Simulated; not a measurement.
## Ca₃SnO (antiperovskite structure)

Computed with an electronic-structure code (plane waves, PAW, 420 eV cutoff): PBE with spin–orbit coupling, two-component spinors, 6×6×6 k-mesh, Gaussian smearing of 0.05 eV. The datasets are the program's generated set soft_2.

```xyz
5
Lattice="4.8429 0.0000 0.0000 0.0000 4.8429 0.0000 0.0000 0.0000 4.8429" Properties=species:S:1:pos:R:3 pbc="T T T"
Ca    0.0000    2.4215    2.4215
Ca    2.4215    0.0000    2.4215
Ca    2.4215    2.4215    0.0000
Sn    0.0000    0.0000    0.0000
O     2.4215    2.4215    2.4215
```

The start was a prototype's sites filled with these elements; the Crystallography Open Database holds the compound in this structure.

The run above is the reference. The same cell was run again with other input settings; several of them aren't fit for production, so the rows show the settings' effect and aren't properties of the material.

| keys changed | outcome | ΔE (meV/atom) | P (GPa) | gap on the mesh (eV) | cell moment (μB) | largest force component (eV/Å) | SCF iterations | rough core-seconds | new warnings |
| --- | --- | --- | --- | --- | --- | --- | --- | --- | --- |
| none (reference) | converged | 0.0 | 0.0 | 0.20 | 0.00 (no moment typed) | 0.000 | – | – | – |
| kpoints.mp_grid.grid: [6, 6, 6] → [3, 3, 3] | converged | 25.3 | -0.2 | 0.20 | 0.00 (no moment typed) | 0.000 | 9 | 7 | – |
| basis.ecutwfc: 420 → "33.1 Ry"; kpoints.mp_grid.grid: [6, 6, 6] → [4, 4, 4] | converged | 6.7 | -0.1 | 0.22 | 0.00 (no moment typed) | 0.000 | 9 | 15 | – |
| scf.occupations.width: 0.05 → 0.005; kpoints.mp_grid.grid: [6, 6, 6] → [2, 2, 2] | converged | 168.3 | -0.2 | 0.15 | 0.00 (no moment typed) | 0.000 | 9 | 7 | – |
| kpoints.mp_grid.grid: [6, 6, 6] → [8, 8, 8]; basis.xc_grid: 3 | converged | -1.4 | 0.0 | 0.11 | 0.00 (no moment typed) | 0.000 | 10 | 50 | – |
| scf.mixing.algorithm: "msr1"; scf.mixing.beta: 0.3 | converged | 0.0 | 0.0 | 0.20 | 0.00 (no moment typed) | 0.000 | 9 | 40 | – |
| scf.algorithm: "direct_min" | converged | 0.0 | 0.0 | 0.20 | 0.00 (no moment typed) | 0.000 | 9 | 200 | – |

These changes also left energy (to 0.1 meV/atom), pressure, gap, moment and forces as in the reference: scf.convergence.dr2_threshold: 0.0001; scf.mixing.algorithm: "broyden"; scf.mixing.beta: 0.1; scf.mixing.ndim: 4 | scf.convergence.dr2_threshold: 1e-08.

ΔE is the energy with the smearing extrapolated to zero. It is left out where the change alters the Hamiltonian or the spin treatment. The varied runs start from atomic densities (corrected by the program's trained start where that serves), with the default search for lower states unless a row changes it.

Question: What happens with these changes: kpoints.mp_grid.shift: [0.5, 0.5, 0.5]; hamiltonian.dispersion: "d3bjatm"?

Answer: outcome converged, P (GPa) -2.0, gap on the mesh (eV) 1.19, cell moment (μB) 0.00 (no moment typed), largest force component (eV/Å) 0.000, SCF iterations 9, rough core-seconds 21.

Changing scf.algorithm only steers the path to self-consistency, so the energy stays within 0.5 meV/atom.

The pair part of a dispersion correction pulls inward (a three-body part mostly pushes out), and in metals and ionic crystals with large ions it often overbinds.

For this crystal the k-mesh misses a band edge: under PBE+SOC at the relaxed cell a band path gives a gap of zero (metallic) where the mesh alone gives 0.20 eV, so gaps on the mesh are upper bounds.

Hardware for the timed runs behind this: 4 threads of Arm Neoverse V2. The hosts were shared with other jobs. The program was a development build.
